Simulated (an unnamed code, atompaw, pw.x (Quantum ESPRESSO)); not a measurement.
# gallium: does the PAW (atompaw) potential hold in the solid?

```json
{
 "Element": "gallium",
 "Generator": "atompaw 4.2.0.5",
 "Type": "PAW",
 "Functional": "LDA (PW92)",
 "Relativity": "scalar-relativistic",
 "Frozen core": "[Ar] 3d10",
 "Valence charge": "3",
 "Reference configuration": "4s1.5 4p1.5",
 "Partial waves": "4s (bound): rc 2.20 bohr; 4s channel at 0.25 Ry: rc 2.20 bohr; 4p (bound): rc 2.90 bohr; 4p channel at 0.7 Ry: rc 2.90 bohr",
 "Local potential": "troulliermartins scheme with l = 2 at 0 Ry, radius 2.60 bohr",
 "Core correction": "smooth core density matched at 2.15 bohr",
 "Augmentation charge": "sinc compensation charge, radius 2.70 bohr; PAW radius 2.90 bohr; waves and projectors: custom polynom vanderbiltortho"
}
```

Crystal test: bcc Ga in pw.x 7.5, no spin, 14³ k-points, Fermi–Dirac smearing 0.01 Ry, cutoffs 40/400 Ry. The reference is all-electron LAPW (unnamed code) with the same functional, mesh and smearing; V0 and B0 come from Birch–Murnaghan fits to the pressures at five volumes. Errors are pseudo minus all-electron; Δ is the rms difference of the E(V) curves that follow from these fits, minima aligned, over ±6 % about the mean V0. Mesh and smearing are coarse, so the numbers serve the comparison and aren't converged zero-temperature values; the lattice is a test structure that the element need not adopt.

```csv
V (Å³/atom),P all-electron (GPa),P pseudo (GPa)
16.634,2.95,5.72
17.072,1.03,3.52
17.510,-0.61,1.62
17.948,-2.02,-0.01
18.386,-3.23,-1.41
```

All-electron: a0 = 3.261 Å (V0 = 17.34 Å³/atom), B0 = 64.0 GPa.

Pseudopotential: mean pressure error (GPa): +2.26; a0 (Å): 3.299; a0 error (%): +1.15; B0 error (%): -3.0; Δ (meV/atom): 8.4. The largest radius (2.90 bohr) exceeds half the bond length (2.68 bohr), so the spheres overlap, which is one possible source of error among others. This is a poor potential for the solid.

At the middle volume, how do free energy and pressure move when the wave cutoff is lowered (ecutrho held at 400 Ry)?

```csv
cutoff (Ry),shift of F (meV/atom),shift of P (GPa)
18,+9.1,-0.18
24,+0.5,-0.02
32,+0.2,-0.00
```

The run at the middle volume (104 k-points, 6 iterations) took about 3.1 s on one core of a shared host (AMD EPYC 9R45 96-Core Processor, 96 threads, 376 GiB, load 28).
